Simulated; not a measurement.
Recipe of this trial structure of TiS2: random cell by space group and Wyckoff sites (R3m, No. 160). Lengths were set from tabulated atomic sizes, so they are only a guess.

```
CELL_PARAMETERS angstrom
2.47216 1.42730 3.57905
-2.47216 1.42730 3.57905
0.00000 -2.85461 3.57905
ATOMIC_POSITIONS crystal
Ti 0.13521 0.13521 0.13521
S 0.68300 0.68300 0.68300
S 0.45885 0.45885 0.45885
```

Theory: DFT PBE, scalar-relativistic, plane waves, PAW. Cutoff 420 eV, Gaussian smearing, Γ-centred meshes. Cell and atoms relax first on a coarse mesh and then on a finer one. In between, the cell is made exact in the group found at 0.06 Å. In metals the finer mesh still leaves noise of several meV/atom or more. The steps can't lower the symmetry of their start. Collinear spin, starting moments Ti 1.0 μB; they died out on the coarse mesh, so the last step has no spin.

A guess keeps its type if space group and coordination stay and the shape of the cell changes little (axis ratios within about 15 %, angles within 6°); the volume may change.

Problem. Does this structure survive the relaxation?

Solution. It doesn't keep its type. The symmetry goes from R3m (No. 160) to R-3m (No. 166). The volume per atom shrinks by 6.1 %, from 25.3 to 23.7 Å³. The shortest distance goes from 2.41 Å (S–S) to 2.43 Å (Ti–S). Counting neighbours within 15 % of an atom's shortest distance, the start has S 1, Ti 6 and the end S 3, Ti 6. In detail, at the end around Ti lie 6 S at 2.43 Å; S has 3 Ti at 2.43 Å.

```cif
data_structure
_symmetry_space_group_name_H-M 'R-3m:H'
_symmetry_Int_Tables_number 166
_cell_length_a 3.4161
_cell_length_b 3.4161
_cell_length_c 21.1165
_cell_angle_alpha 90.000
_cell_angle_beta 90.000
_cell_angle_gamma 120.000
_cell_volume 213.41
loop_
_atom_site_label
_atom_site_type_symbol
_atom_site_symmetry_multiplicity
_atom_site_Wyckoff_symbol
_atom_site_fract_x
_atom_site_fract_y
_atom_site_fract_z
_atom_site_occupancy
Ti1 Ti 3 b 0.66667 0.33333 0.83333 1
S1 S 6 c 0.33333 0.66667 0.76618 1
```

The last run used an 18×18×18 mesh for its 3-atom cell and Gaussian smearing of 0.10 eV. No dispersion correction is applied, so the spacing and binding between layers, chains or molecules are poorly described. A later test with randomly moved atoms came back to the same energy, though modes that don't fit the test's cell weren't probed.

Wall time of the runs with 3 atoms in the input, where recorded: PBE single point, 8.4 s; PBE cell relaxation (2 runs), 2.6 to 3 min each. They ran on one thread of Intel Xeon 6975P-C (Granite Rapids). Launch command: `dft run input.yaml --threads 1 --pin off --max-ram 2560MiB --backend cpu --events-out ev --progress --plain --runs-dir out`. The times give a sense of scale, and aren't a controlled comparison. The hosts were shared with other jobs. The program was a development build.
